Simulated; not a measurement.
**YZn (element-swapped structure): how the settings move a single-point run**

Aim: see which settings change the result for YZn (element-swapped structure), by how much, and at what cost.

Computed with an electronic-structure code (reference: DFT PBE, plane waves, PAW, scalar-relativistic, no spin polarisation, unless a step's input says otherwise).

## Step 1: The structure to begin with

It takes space group Pm-3m (No. 221, cubic). Conventional cell: a = 3.462 Å, b = 3.462 Å, c = 3.462 Å, α = 90.00°, β = 90.00°, γ = 90.00°. Zn (site symmetry m-3m) is surrounded by 8 Y at 3.00 Å. Y (site symmetry m-3m) has 8 Zn at 3.00 Å as nearest neighbours.

Coordinates:

```
Zn Y
1.0
     3.46224    0.00000    0.00000
     0.00000    3.46224    0.00000
     0.00000    0.00000    3.46224
Zn Y
1 1
Direct
  0.00000 0.00000 0.00000
  0.50000 0.50000 0.50000
```

## Step 2: Reference

input.yaml reads:

```yaml
crystal:
  lattice:
    - [3.462241, 0.0, 0.0]
    - [0.0, 3.462241, 0.0]
    - [0.0, 0.0, 3.462241]
  atoms:
    - { symbol: Zn, position: [0.0, 0.0, 0.0] }
    - { symbol: "Y", position: [0.5, 0.5, 0.5] }
  symmetry: { tolerance: 0.0003 }
kpoints:
  mp_grid: { grid: [5, 5, 5], shift: [0, 0, 0] }
magnetization:
  spin_polarized: false
scf:
  occupations: { method: gaussian, width: 0.0195 }
hamiltonian:
  pseudopotentials: { kind: paw }
  xc: pbe
basis:
  ecutwfc: 420
output:
  forces: true
  stress: true
  eigenvalues: true
```

Launch:

```sh
$ dft run input.yaml --threads 1 --pin off --max-ram 2560MiB --backend cpu --events-out ev --progress --plain --runs-dir out
```

The log of the run, cut to the lines that bear on the results:

```text
Warning: RAYON_NUM_THREADS=1 ignored (pool sized by the plan → 1); use --threads N
[...]
Pseudopotentials: kind: paw
Pseudopotential: Zn, paw, valence charge 12, recommended cutoff 420 eV (normal), Zn.paw
Pseudopotential: Y, paw, valence charge 11, recommended cutoff 420 eV (normal), Y.paw
Functional definition: PBE
[...]
Crystal: 2 atoms, lattice volume = 41.502 Å³
Basis set: ecut = 420 eV, 799 PW (Γ), exchange–correlation on 48×48×48 points (8 copies of the dense FFT grid, shifted against one another)
Bands: 16, of which v1, the nominal top of the filled ones, is band 12 counted from 1 (11 counted from 0)
Symmetry: 48 space group operations
Space group: Pm-3m (ITA 221), of the structure as read, at distance tolerance 1.0e-3 Å
k-points: 10 of 125
[...]
SCF iter   1: F=—  HF=-7168.298319 eV  |F-HF|=—  |Δ(HF+E_count)|=         —  Δρ=1.39e-3  dr2=1.13e-3  ethr=1.77e-3  ⟨swp⟩=5.9  Hψ=785  notcnv=0
[...]
SCF iter   6: F=-7168.297457 eV  HF=-7168.297457 eV  |F-HF|=1.01e-7  |Δ(HF+E_count)|=   1.01e-6  Δρ=1.60e-5  dr2=5.93e-8  ethr=4.35e-10  ⟨swp⟩=3.6  Hψ=666  notcnv=0
[...]
SCF converged after 6 iterations
Free energy (F): -7168.297457 eV
[...]
E sigma→0 (E₀):  -7168.296740 eV
Entropy (-TS):   -0.001434 eV (-0.717 meV/atom)
Fermi energy:    11.580851 eV
[...]
--- Forces (eV/Å), atoms counted from 1 ---
  atom   1  Zn    -0.00000000    -0.00000000    -0.00000000
  atom   2  Y      0.00000000    -0.00000000    -0.00000000
[...]
--- Stress (GPa, compression-positive) ---
        6.939499       0.000000       0.000000
        0.000000       6.939499      -0.000000
        0.000000      -0.000000       6.939499
  P = ⅓ Tr σ = 6.9395 GPa (69.395 kbar)
--- Band table (eV; the first three rows and the last of 10) ---
  k-point 0: bands = ["-30.8238", "-10.6712", "-10.6712", "-10.6712", "4.2798", "4.3903", "4.3903", "4.6442", "4.6442", "4.6442", "11.5300", "11.5300", "16.2912", "16.2912", "16.2912", "16.6917"]
[...]
```

It took 0.72 s on 1 thread of Arm Neoverse V1, shared host; peak memory 0.27 GiB.

## Step 3: Variant: occupations.method cold, occupations.width 0.005, mixing.algorithm broyden, mixing.beta 0.05

input.yaml, as its differences from that of step 2:

```diff
@@ -14,3 +14,4 @@
 scf:
-  occupations: { method: gaussian, width: 0.0195 }
+  occupations: { method: cold, width: 0.005 }
+  mixing: { algorithm: broyden, beta: 0.05 }
 hamiltonian:
```

Launch:

```sh
$ dft run input.yaml --threads 1 --pin off --max-ram 2560MiB --backend cpu --events-out ev --progress --plain --runs-dir out
```

The log of the run, cut to the lines that bear on the results:

```text
Warning: RAYON_NUM_THREADS=1 ignored (pool sized by the plan → 1); use --threads N
[...]
Pseudopotentials: kind: paw
Pseudopotential: Zn, paw, valence charge 12, recommended cutoff 420 eV (normal), Zn.paw
Pseudopotential: Y, paw, valence charge 11, recommended cutoff 420 eV (normal), Y.paw
Functional definition: PBE
[...]
Crystal: 2 atoms, lattice volume = 41.502 Å³
Basis set: ecut = 420 eV, 799 PW (Γ), exchange–correlation on 48×48×48 points (8 copies of the dense FFT grid, shifted against one another)
Bands: 16, of which v1, the nominal top of the filled ones, is band 12 counted from 1 (11 counted from 0)
Symmetry: 48 space group operations
Space group: Pm-3m (ITA 221), of the structure as read, at distance tolerance 1.0e-3 Å
k-points: 10 of 125
[...]
SCF iter   1: F=—  HF=-7168.297388 eV  |F-HF|=—  |Δ(HF+E_count)|=         —  Δρ=1.65e-3  dr2=8.38e-4  ethr=1.77e-3  ⟨swp⟩=6.0  Hψ=788  notcnv=0
[...]
SCF converged after 10 iterations
Stability not checked: this state was not tested for a lower state beside it, because cold or Methfessel-Paxton smearing, or corrected tetrahedra, fill the levels in a way that the test cannot read (fill_not_monotonic; see scf.lower_state_search)
Free energy (F): -7168.296728 eV
[...]
E sigma→0 (E₀):  -7168.296694 eV
Entropy (-TS):   -0.000102 eV (-0.051 meV/atom)
Fermi energy:    11.584725 eV
[...]
--- Forces (eV/Å), atoms counted from 1 ---
  atom   1  Zn    -0.00000000     0.00000000     0.00000000
  atom   2  Y      0.00000000     0.00000000    -0.00000000
[...]
--- Stress (GPa, compression-positive) ---
        7.028825       0.000000       0.000000
        0.000000       7.028825       0.000000
        0.000000       0.000000       7.028825
  P = ⅓ Tr σ = 7.0288 GPa (70.288 kbar)
--- Band table (eV; the first three rows and the last of 10) ---
  k-point 0: bands = ["-30.8377", "-10.6842", "-10.6842", "-10.6842", "4.2821", "4.3952", "4.3952", "4.6492", "4.6492", "4.6492", "11.5253", "11.5253", "16.2821", "16.2821", "16.2821", "16.6939"]
[...]
```

Wall time 0.84 s (1 thread of Arm Neoverse V1, shared host); peak memory 0.27 GiB.

Changing the smearing and mixing leaves the energy as it was (0.0 meV/atom). Cost: 10 SCF cycles against 6.

## Step 4: Changed: occupations.method tetrahedron_uncorrected, lower_state_search off, width left out

input.yaml, as its differences from that of step 2:

```diff
@@ -14,3 +14,4 @@
 scf:
-  occupations: { method: gaussian, width: 0.0195 }
+  occupations: { method: tetrahedron_uncorrected }
+  lower_state_search: "off"
 hamiltonian:
```

Launch:

```sh
$ dft run input.yaml --threads 1 --pin off --max-ram 2560MiB --backend cpu --events-out ev --progress --plain --runs-dir out
```

The log of the run, cut to the lines that bear on the results:

```text
Warning: RAYON_NUM_THREADS=1 ignored (pool sized by the plan → 1); use --threads N
[...]
Pseudopotentials: kind: paw
Pseudopotential: Zn, paw, valence charge 12, recommended cutoff 420 eV (normal), Zn.paw
Pseudopotential: Y, paw, valence charge 11, recommended cutoff 420 eV (normal), Y.paw
Functional definition: PBE
[...]
Crystal: 2 atoms, lattice volume = 41.502 Å³
Basis set: ecut = 420 eV, 799 PW (Γ), exchange–correlation on 48×48×48 points (8 copies of the dense FFT grid, shifted against one another)
Bands: 16, of which v1, the nominal top of the filled ones, is band 12 counted from 1 (11 counted from 0)
Symmetry: 48 space group operations
Space group: Pm-3m (ITA 221), of the structure as read, at distance tolerance 1.0e-3 Å
k-points: 10 of 125
[...]
SCF iter   1: F=—  HF=-7168.256080 eV  |F-HF|=—  |Δ(HF+E_count)|=         —  Δρ=2.47e-3  dr2=4.13e-3  ethr=1.77e-3  ⟨swp⟩=6.0  Hψ=788  notcnv=0
[...]
SCF iter   8: F=-7168.254293 eV  HF=-7168.254293 eV  |F-HF|=1.20e-8  |Δ(HF+E_count)|=   8.56e-8  Δρ=6.17e-6  dr2=8.09e-9  ethr=4.35e-10  ⟨swp⟩=4.1  Hψ=503  notcnv=0
[...]
SCF converged after 8 iterations
Free energy (F): -7168.254293 eV
[...]
E sigma→0 (E₀):  -7168.254293 eV
Entropy (-TS):   -0.006501 eV (-3.251 meV/atom)
Fermi energy:    11.620419 eV
[...]
--- Forces (eV/Å), atoms counted from 1 ---
  atom   1  Zn    -0.00000000     0.00000000    -0.00000000
  atom   2  Y      0.00000000     0.00000000     0.00000000
[...]
--- Stress (GPa, compression-positive) ---
        7.399115      -0.000000       0.000000
        0.000000       7.399115       0.000000
        0.000000       0.000000       7.399115
  P = ⅓ Tr σ = 7.3991 GPa (73.991 kbar)
--- Band table (eV; the first three rows and the last of 10) ---
  k-point 0: bands = ["-30.7858", "-10.6355", "-10.6355", "-10.6355", "4.2692", "4.3643", "4.3643", "4.6174", "4.6174", "4.6174", "11.5375", "11.5375", "16.3194", "16.3194", "16.3194", "16.6827"]
[...]
```

Wall time 0.75 s (1 thread of Arm Neoverse V1, shared host); peak memory 0.27 GiB.

Changing the smearing and search for lower states moves the energy by +21.2 meV/atom (σ→0 values), and the pressure goes from 6.9 to 7.4 GPa. Cost: 8 SCF cycles against 6.

## Step 5: Changing settings: eigensolver.kind davidson, xc r2scan

input.yaml, as its differences from that of step 2:

```diff
@@ -15,5 +15,6 @@
   occupations: { method: gaussian, width: 0.0195 }
+  eigensolver: { kind: davidson }
 hamiltonian:
   pseudopotentials: { kind: paw }
-  xc: pbe
+  xc: r2scan
 basis:
```

Launch:

```sh
$ dft run input.yaml --threads 1 --pin off --max-ram 2560MiB --backend cpu --events-out ev --progress --plain --runs-dir out
```

The log of the run, cut to the lines that bear on the results:

```text
Warning: basis.ecutwfc = 420 eV is below the records' recommended 500 eV, and the density's cutoff is lower with it unless basis.ecutrho_ratio is high enough to keep the records' density cutoff: compare with a run at a higher cutoff
Warning: RAYON_NUM_THREADS=1 ignored (pool sized by the plan → 1); use --threads N
[...]
Pseudopotentials: kind: paw
Pseudopotential: Zn, paw, valence charge 12, recommended cutoff 500 eV (meta_gga), Zn.paw
Pseudopotential: Y, paw, valence charge 11, recommended cutoff 500 eV (meta_gga), Y.paw
Functional definition: r2SCAN
[...]
Crystal: 2 atoms, lattice volume = 41.502 Å³
Basis set: ecut = 420 eV, 799 PW (Γ), exchange–correlation on 96×96×96 points (64 copies of the dense FFT grid, shifted against one another)
Bands: 16, of which v1, the nominal top of the filled ones, is band 12 counted from 1 (11 counted from 0)
Symmetry: 48 space group operations
Space group: Pm-3m (ITA 221), of the structure as read, at distance tolerance 1.0e-3 Å
k-points: 10 of 125
[...]
SCF iter   1: F=—  HF=-7186.026029 eV  |F-HF|=—  |Δ(HF+E_count)|=         —  Δρ=1.34e-2  dr2=6.10e-2  dr2_τ=5.46e-3  ethr=1.77e-3  ⟨swp⟩=6.0  Hψ=655  notcnv=0
[...]
SCF iter   7: F=-7186.059916 eV  HF=-7186.059916 eV  |F-HF|=4.12e-8  |Δ(HF+E_count)|=   2.82e-7  Δρ=1.43e-5  dr2=9.09e-8  dr2_τ=7.54e-10  ethr=1.90e-9  ⟨swp⟩=4.2  Hψ=364  notcnv=0
[...]
SCF converged after 7 iterations
Free energy (F): -7186.059916 eV
[...]
E sigma→0 (E₀):  -7186.059441 eV
Entropy (-TS):   -0.000950 eV (-0.475 meV/atom)
Fermi energy:    11.610034 eV
[...]
--- Forces (eV/Å), atoms counted from 1 ---
  atom   1  Zn    -0.00000000    -0.00000000    -0.00000000
  atom   2  Y      0.00000000    -0.00000000     0.00000000
[...]
--- Stress (GPa, compression-positive) ---
        6.313468       0.000000       0.000000
        0.000000       6.313468       0.000000
        0.000000       0.000000       6.313468
  P = ⅓ Tr σ = 6.3135 GPa (63.135 kbar)
--- Band table (eV; the first three rows and the last of 10) ---
  k-point 0: bands = ["-32.4367", "-11.6149", "-11.6149", "-11.6149", "3.8641", "4.0821", "4.0821", "4.3672", "4.3672", "4.3672", "11.6681", "11.6681", "16.5878", "16.5878"]
[...]
```

Wall time 2 s (1 thread of Arm Neoverse V1, shared host); peak memory 0.33 GiB.

After a change of functional the difference of the totals has no physical meaning; the pressure goes from 6.9 to 6.3 GPa. The cutoff is under what these potentials recommend, as the log warns, so basis error is mixed in.

## Step 6: Changed: mp_grid.grid [8, 8, 8]

input.yaml, as its differences from that of step 2:

```diff
@@ -10,3 +10,3 @@
 kpoints:
-  mp_grid: { grid: [5, 5, 5], shift: [0, 0, 0] }
+  mp_grid: { grid: [8, 8, 8], shift: [0, 0, 0] }
 magnetization:
```

Launch:

```sh
$ dft run input.yaml --threads 1 --pin off --max-ram 2560MiB --backend cpu --events-out ev --progress --plain --runs-dir out
```

The log of the run, cut to the lines that bear on the results:

```text
Warning: RAYON_NUM_THREADS=1 ignored (pool sized by the plan → 1); use --threads N
[...]
Pseudopotentials: kind: paw
Pseudopotential: Zn, paw, valence charge 12, recommended cutoff 420 eV (normal), Zn.paw
Pseudopotential: Y, paw, valence charge 11, recommended cutoff 420 eV (normal), Y.paw
Functional definition: PBE
[...]
Crystal: 2 atoms, lattice volume = 41.502 Å³
Basis set: ecut = 420 eV, 799 PW (Γ), exchange–correlation on 48×48×48 points (8 copies of the dense FFT grid, shifted against one another)
Bands: 16, of which v1, the nominal top of the filled ones, is band 12 counted from 1 (11 counted from 0)
Symmetry: 48 space group operations
Space group: Pm-3m (ITA 221), of the structure as read, at distance tolerance 1.0e-3 Å
k-points: 35 of 512
[...]
SCF iter   1: F=—  HF=-7168.338797 eV  |F-HF|=—  |Δ(HF+E_count)|=         —  Δρ=2.77e-3  dr2=2.70e-3  ethr=1.77e-3  ⟨swp⟩=6.0  Hψ=2750  notcnv=0
[...]
SCF iter   6: F=-7168.338078 eV  HF=-7168.338078 eV  |F-HF|=1.22e-8  |Δ(HF+E_count)|=   9.54e-8  Δρ=6.12e-6  dr2=9.83e-9  ethr=4.35e-10  ⟨swp⟩=6.3  Hψ=2363  notcnv=0
[...]
SCF converged after 6 iterations
Free energy (F): -7168.338078 eV
[...]
E sigma→0 (E₀):  -7168.337828 eV
Entropy (-TS):   -0.000500 eV (-0.250 meV/atom)
Fermi energy:    11.628345 eV
[...]
--- Forces (eV/Å), atoms counted from 1 ---
  atom   1  Zn    -0.00000000     0.00000000    -0.00000000
  atom   2  Y      0.00000000    -0.00000000    -0.00000000
[...]
--- Stress (GPa, compression-positive) ---
        7.512399       0.000000       0.000000
        0.000000       7.512399       0.000000
        0.000000       0.000000       7.512399
  P = ⅓ Tr σ = 7.5124 GPa (75.124 kbar)
--- Band table (eV; the first three rows and the last of 35) ---
  k-point 0: bands = ["-30.8140", "-10.6610", "-10.6610", "-10.6610", "4.2715", "4.3828", "4.3828", "4.6361", "4.6361", "4.6361", "11.5259", "11.5259", "16.3047", "16.3047", "16.3047", "16.6860"]
[...]
```

Wall time 1.4 s (1 thread of Arm Neoverse V1, shared host); peak memory 0.3 GiB.

Changing the k-point mesh moves the energy by -20.3 meV/atom, and the pressure goes from 6.9 to 7.5 GPa. Sampling errors of the energy have no fixed sign.

## Step 7: Side by side

| run | ending | energy change | pressure (GPa) | gap (eV) | force (eV/Å) | cycles | time |
| --- | --- | --- | --- | --- | --- | --- | --- |
| reference | converged | 0 | 6.9 | 0.00 | 0.00 | 6 | 0.72 s |
| 1: occupations.method cold, occupations.width 0.005, mixing.algorithm broyden, mixing.beta 0.05 | converged | 0.0 meV/atom (σ→0) | 7.0 | 0.00 | 0.00 | 10 | 0.84 s |
| 2: occupations.method tetrahedron_uncorrected, lower_state_search off, width left out | converged | +21.2 meV/atom (σ→0) | 7.4 | 0.00 | 0.00 | 8 | 0.75 s |
| 3: eigensolver.kind davidson, xc r2scan | converged | not comparable | 6.3 | 0.00 | 0.00 | 7 | 2 s |
| 4: mp_grid.grid [8, 8, 8] | converged | -20.3 meV/atom | 7.5 | 0.00 | 0.00 | 6 | 1.4 s |

Residual by cycle in the longest SCF loop of each run; runs are numbered as in the table. The quantity is the density residual dr2, in eV.

```
cycle  reference    run 1    run 2    run 3   run 4
    1    0.00113   8.4e-4  0.00413    0.061  0.0027
    2     3.5e-4   9.2e-4   0.0015   0.0227  3.1e-4
    3     1.2e-5  0.00158   2.8e-5  0.00137  9.3e-5
    4     9.8e-7   1.8e-4   5.6e-6   2.4e-5  3.7e-5
    5     2.8e-6   4.5e-5   5.8e-6   6.5e-6  5.7e-7
    6     5.9e-8   1.2e-5   1.3e-6   4.4e-7  9.8e-9
    7          -   1.8e-6   2.0e-7   9.1e-8       -
    8          -   1.9e-6   8.1e-9        -       -
    9          -   1.0e-6        -        -       -
   10          -   6.6e-8        -        -       -
```

Run 3 ran under the cutoff that the potentials recommend, as the log warns, so basis error is mixed into its values. Of the variants the dearest is «eigensolver.kind davidson, xc r2scan» (2 s), the cheapest «occupations.method tetrahedron_uncorrected, lower_state_search off, width left out» (0.75 s), on a shared host.

Caveats on the reference run: it is run without spin, though an odd electron count or open d shells could carry moments; its mesh is coarse for a cell with so small a gap or none; the structure is made up and not relaxed.
